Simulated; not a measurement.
FeAs single point

The input, for the program (plane waves, PAW):

```yaml
crystal:
  lattice:
    - [0.0, 2.55715, 2.55715]
    - [2.55715, 0.0, 2.55715]
    - [2.55715, 2.55715, 0.0]
  atoms:
    - { symbol: As, position: [0.5, 0.5, 0.5] }
    - { symbol: Fe, position: [0.0, 0.0, 0.0] }
  symmetry: { tolerance: 0.0003 }
kpoints:
  mp_grid: { grid: [11, 11, 11], shift: [0, 0, 0] }
  band_path:
    path:
      - [0.0, 0.0, 0.0]
      - [0.5, 0.0, 0.5]
      - [0.625, 0.25, 0.625]
      - [0.375, 0.375, 0.75]
      - [0.0, 0.0, 0.0]
      - [0.5, 0.5, 0.5]
      - [0.5, 0.25, 0.75]
      - [0.5, 0.0, 0.5]
    npoints: 8
magnetization:
  spin_polarized: false
scf:
  occupations: { method: fermi_dirac }
  lower_state_search: "off"
  max_iter: 200
hamiltonian:
  pseudopotentials: { kind: paw }
  xc: pbe
basis:
  ecutwfc: 420
  fft_grid_basis: typed
output:
  forces: true
  stress: true
  eigenvalues: true
  bader: true
  populations: true
  elf: true
  write_potential: true
  volumetric_format: npy
  dos:
    e_range: [-12, 8]
    de: 0.05
    projected: { site_lists: { As: [As], Fe: [Fe] } }
checkpoint:
  read: saved_state
```

The run starts from an earlier solution of this cell. 

Parts of the output:

```
SCF iter   1: F=—  Δρ=7.77e-4  dr2=9.88e-5
SCF iter   2: F=—  Δρ=4.69e-4  dr2=4.35e-5
SCF iter   3: F=—  Δρ=1.04e-4  dr2=3.70e-6
SCF iter   4: F=—  Δρ=3.42e-5  dr2=2.35e-7
SCF iter   5: F=-9335.6862 eV  Δρ=1.93e-5  dr2=8.11e-8
SCF iter   6: F=-9335.6862 eV  Δρ=5.63e-6  dr2=1.16e-8
Free energy (F): -9335.6862 eV
Harris-Foulkes:  -9335.6862 eV  (|F-HF|=8.21e-9)
Internal energy: -9335.5312 eV  (E = F + TS)
E sigma→0 (E₀):  -9335.6087 eV
Entropy (-TS):   -0.1550 eV (-77.522 meV/atom)
Fermi energy:    12.8182 eV
--- Per-component energies (eV) ---
  E_band       = -491.0958
  E_kinetic    = 451.7133
  E_local      = -4004.1611  (includes V_loc(G=0)·N_el)
  E_nonlocal   = -447.5984
  E_hartree    = 1904.3857
  E_xc         = -194.5608
  E_vxc        = -227.7587  (∫ρ·V_xc dr)
  E_paw        = -3204.3301  (= ΣΔE_a)
  E_vpaw       = -72.0560  (= ΣTr[D̂ρ^β])
  E_aug_tail   = 0.0009  (compensation charges beyond the density's cutoff)
  E_ewald      = -3840.9807
  E_smearing   = -0.1550  (= −TS)
--- Stress (GPa, compression-positive) ---
      -16.1997       0.0000       0.0000
        0.0000     -16.1997       0.0000
        0.0000       0.0000     -16.1997
  P = ⅓ Tr σ = -16.1997 GPa (-161.997 kbar)
--- Löwdin populations: 2 sites ---
  site symbol       q [e]
     0     As     15.3013
     1     Fe     15.5612
  spilling = 0.0044 (of n_electrons = 31.0000)
```

Origin: a known structure type with other elements, at an estimated volume, so it need not be a known compound. Caveats: no spin polarisation, so a magnetic state may lie lower; atoms or cell far from equilibrium.

The run behind this (2 atoms in its input) needed 13 s of wall time on one thread (processor not recorded). The program was a development build.
